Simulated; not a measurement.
AlN (honeycomb monolayer), relaxed with r2SCAN, was run in a plane-wave code under altered settings. All numbers are computed, without spin polarisation but where a row says otherwise.

```
Al N
1.0
     3.10424    0.00000    0.00000
    -1.55212    2.68835    0.00000
     0.00000    0.00000   24.60000
Al N
1 1
Cartesian
  0.0000 1.7922 8.2000
  1.5521 0.8961 8.2000
```
The sheet repeats along a and b alone.

The base run's other keys:
```yaml
crystal:
  periodic: [true, true, false]
kpoints:
  mp_grid: { grid: [6, 6, 1] }
hamiltonian:
  xc: pbe
scf:
  occupations: { method: fixed }
  n_extra_bands: 4
```

It takes 6 iterations with 3983 plane waves at 420 eV and 7 k points, and leaves a mean stress of +1.57 N/m. The gap over this mesh is 2.968 eV. It ran on 4 threads of Arm Neoverse N1 (shared host).

Outcomes, with energy and stress as changes against the base:

| setting | outcome | ΔF (meV/atom) | Δ mean stress (N/m) | gap on the mesh (eV) | iterations | wall time |
| --- | --- | --- | --- | --- | --- | --- |
| crystal.symmetry.detect: false | converged | 0.0 | 0.00 | 2.968 | 6 | 2.3 s |
| basis.ecutwfc: 200 | converged, warned | +1916 | +3.33 | 2.703 | 7 | 0.76 s |
| basis.ecutwfc: 900 | converged | -2.9 | 0.00 | 2.969 | 6 | 3 s |
| scf.occupations: methfessel_paxton 0.5 | converged | 0.0 | 0.00 | 2.968 | 6 | 1.3 s |
| scf.mixing.preconditioner: none | converged | 0.0 | 0.00 | 2.968 | 6 | 1.3 s |
| scf.n_extra_bands: 0 | converged | 0.0 | 0.00 | 2.968 | 6 | 1.1 s |
| scf.n_extra_bands: 1 | converged | 0.0 | 0.00 | 2.968 | 6 | 1 s |
| scf.occupations: cold 0.05 | converged | 0.0 | 0.00 | 2.968 | 6 | 1.2 s |
| scf.occupations: gaussian 0.5 | converged | 0.0 | 0.00 | 2.968 | 6 | 1.2 s |
| basis.ecutwfc: 350 | converged, warned | +30 | -0.05 | 2.964 | 6 | 1.1 s |
| scf.occupations: fermi_dirac 0.2 | converged | 0.0 | 0.00 | 2.968 | 6 | 1.2 s |
| scf.convergence.dr2_threshold: 0.0 | refused | – | – | – | – | 0.04 s |

A dash marks a value that wasn't obtained or can't be compared. Stress is positive in compression. The base took 1.1 s.

- basis.ecutwfc: 200. 1353 plane waves in place of 3983. The free energy moves by +1916 meV an atom, the mean stress by +3.33 N/m and the gap on the mesh by -0.265 eV (to 2.703). The basis is too small: these are errors of the cutoff. Warned: cutoff below recommended, slab electrons at coulomb cutoff.
- basis.ecutwfc: 900. 12667 plane waves in place of 3983. The free energy moves by -2.9 meV an atom, the mean stress by 0.00 N/m and the gap on the mesh by 0.000 eV (to 2.969). The base cutoff was converged to that degree.
- basis.ecutwfc: 350. 3075 plane waves in place of 3983. The free energy moves by +30 meV an atom, the mean stress by -0.05 N/m and the gap on the mesh by -0.005 eV (to 2.964). The basis is too small: these are errors of the cutoff. Warned: cutoff below recommended.
- scf.convergence.dr2_threshold: 0.0. The input is refused before any iteration. Error: invalid value for `scf.convergence.dr2_threshold`: must be finite and > 0; got 0 eV

Within 1 meV an atom, 0.1 N/m and 0.005 eV of the base stay: crystal.symmetry.detect: false; scf.occupations: methfessel_paxton 0.5; scf.mixing.preconditioner: none; scf.n_extra_bands: 0; scf.n_extra_bands: 1; scf.occupations: cold 0.05; scf.occupations: gaussian 0.5; scf.occupations: fermi_dirac 0.2.
